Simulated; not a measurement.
Computed with DFT PBE, scalar-relativistic, plane waves, PAW. Settings: cutoff 420 eV, Γ-centred meshes spaced at most about 0.3 Å⁻¹, and about 0.25 Å⁻¹ or finer for metals (2π included), Gaussian smearing. Collinear spin in cells that started with moments and kept them past the coarse steps, no spin elsewhere.

Each of these unrelaxed guesses is relaxed in cell and atoms within its symmetry. A guess keeps its type if space group and coordination stay and the shape of the cell changes little (axis ratios within about 15 %, angles within 6°); the volume may change.

1. Zn2S

Space group P4/nmm:1 (No. 129). a = 3.954 Å, b = 3.954 Å, c = 5.894 Å, α = 90.00°, β = 90.00°, γ = 90.00°
```json
{"atom": "Zn", "site": "2a", "symmetry": "-4m2", "x": "0.0000", "y": "0.0000", "z": "0.0000"}
{"atom": "Zn", "site": "2c", "symmetry": "4mm", "x": "0.5000", "y": "0.0000", "z": "0.2621"}
{"atom": "S", "site": "2c", "symmetry": "4mm", "x": "0.5000", "y": "0.0000", "z": "0.7019"}
```

2. ZnRuC4N4 (collinear spin from parallel moments)

Space group P-43m (No. 215). a = 5.857 Å, b = 5.857 Å, c = 5.857 Å, α = 90.00°, β = 90.00°, γ = 90.00°
| atom | site | symmetry | x | y | z |
| --- | --- | --- | --- | --- | --- |
| Zn | 1a | -43m | 0.0000 | 0.0000 | 0.0000 |
| Ru | 1b | -43m | 0.5000 | 0.5000 | 0.5000 |
| C | 4e | .3m | 0.1890 | 0.1890 | 0.1890 |
| N | 4e | .3m | 0.3043 | 0.3043 | 0.3043 |

3. RbNa3Te2

Space group P-3m1 (No. 164). a = 4.361 Å, b = 4.361 Å, c = 10.758 Å, α = 90.00°, β = 90.00°, γ = 120.00°
```
atom  site  symmetry       x       y       z
  Rb    1a      -3m. 0.0000  0.0000  0.0000
  Na    2d       3m. 0.3333  0.6667  0.1658
  Na    1b      -3m. 0.0000  0.0000  0.5000
  Te    2d       3m. 0.3333  0.6667  0.6687
```

4. Re4Au

Space group P6/mmm (No. 191). a = 3.216 Å, b = 3.216 Å, c = 6.123 Å, α = 90.00°, β = 90.00°, γ = 120.00°
| atom | site | symmetry | x | y | z |
| --- | --- | --- | --- | --- | --- |
| Re | 4h | 3m. | 0.3333 | 0.6667 | 0.1941 |
| Au | 1a | 6/mmm | 0.0000 | 0.0000 | 0.0000 |

5. CuWN2 (collinear spin from parallel moments)

Space group P4/mmm (No. 123). a = 3.251 Å, b = 3.251 Å, c = 4.587 Å, α = 90.00°, β = 90.00°, γ = 90.00°
```json
{"atom": "Cu", "site": "1d", "symmetry": "4/mmm", "x": "0.5000", "y": "0.5000", "z": "0.5000"}
{"atom": "W", "site": "1a", "symmetry": "4/mmm", "x": "0.0000", "y": "0.0000", "z": "0.0000"}
{"atom": "N", "site": "1b", "symmetry": "4/mmm", "x": "0.0000", "y": "0.0000", "z": "0.5000"}
{"atom": "N", "site": "1c", "symmetry": "4/mmm", "x": "0.5000", "y": "0.5000", "z": "0.0000"}
```

Question: Which guesses survive the relaxation?

Answer: Guesses 2 and 5 keep their type.

```csv
guess,kept,start group,end group,V start (Å³/atom),V end,"b/a and c/a, end over start",nearest neighbours start,nearest neighbours end
1,no,P4/nmm,P4/nmm,15.4,18.3,"1.00, 1.64","S 9, Zn 9/12","S 5, Zn 4/5"
2,yes,P-43m,P-43m,20.1,21.3,"1.00, 1.00","C 1, N 1, Ru 4, Zn 4","C 1, N 1, Ru 4, Zn 4"
3,no,P-3m1,P-3m1,29.5,34.4,"1.00, 0.67","Na 6, Rb 6, Te 6","Na 7/12, Rb 14, Te 4"
4,no,P6/mmm,P6/mmm,11.0,17.9,"1.00, 0.59","Au 12, Re 3","Au 12, Re 4"
5,yes,P4/mmm,P4/mmm,12.1,9.8,"1.00, 0.97","Cu 6, N 6, W 6","Cu 6, N 6, W 6"
```

Neighbours count within 15 % of an atom's shortest distance; end groups are read at 0.02 Å (0.05 Å in metals).

No dispersion correction is applied, so the spacing and binding between layers, chains or molecules are poorly described (Zn2S P4/nmm). Spin–orbit coupling, which can matter for Au, Re, Te and W, is left out. The magnetic state reached may not be the lowest. Cells relaxed within their symmetry can be saddle points.

In counts of neighbours, a slash parts the counts of unlike sites.

Timing: 5 of the runs behind this (PBE cell relaxation; inputs of 4 to 10 atoms) took 49 s to 2.2 min of wall time each (median 1.7 min), on one thread of various Intel Xeon processors. Launch command: `dft run input.yaml --threads 1 --pin off --max-ram 2560MiB --backend cpu --events-out ev --progress --plain --runs-dir out`. The hosts were shared, and the program was a development build.
